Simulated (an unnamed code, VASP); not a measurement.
# Ge3S in VASP and in the unnamed code

```
CELL_PARAMETERS angstrom
-2.68415 2.68415 2.68415
2.68415 -2.68415 2.68415
2.68415 2.68415 -2.68415
ATOMIC_POSITIONS crystal
Ge 0.00000 0.50000 0.50000
Ge 0.50000 0.00000 0.50000
Ge 0.50000 0.50000 0.00000
S 0.00000 0.00000 0.00000
```

Change from the starting cell: species swapped into the Sb3Au type (Im-3m, No. 229).

Alike in both runs: task relaxation of cell and atoms; functional PBE; k mesh 12 × 12 × 12; occupations gaussian, width 0.1 eV; no spin polarisation.

```csv
,VASP,unnamed code
version,VASP 6.6.1,unnamed code
potentials or method,"VASP PAW PBE potentials, release 64 (Ge_d, S)","scalar-relativistic, plane waves, PAW"
plane-wave cutoff (eV),600,420
valence electrons in the cell,48,48
```

```tsv
	VASP	unnamed code	unnamed code less VASP
gap on the k mesh at the Fermi level, each at its own relaxed structure (eV)	none	none	-
relaxed volume (Å³/atom)	19.39	19.34	-0.052
relaxed cell length with the largest relative difference (Å)	4.653	4.649	-0.0042
```

A gap of «none» marks a metal or a gap that the smearing closes.

How long it took:

|  | VASP | unnamed code |
| --- | --- | --- |
| wall time | not given | 9.2 s |
| run on | 1 core | 1 thread |
| processor | Intel Xeon Platinum 8259CL (Skylake/Cascade Lake) | Intel Xeon 6975P-C (Granite Rapids) |
| launch command | `mpirun -np 1 vasp_std > vasp.out` | `dft run input.yaml --threads 1 --pin off --max-ram 2048MiB --backend cpu --events-out ev --progress --plain --runs-dir out` |

Each time is that of a single run on a host shared with other jobs, which can slow it. The unnamed code's time covers its whole relaxation, of 2 steps. The unnamed code was a development build.
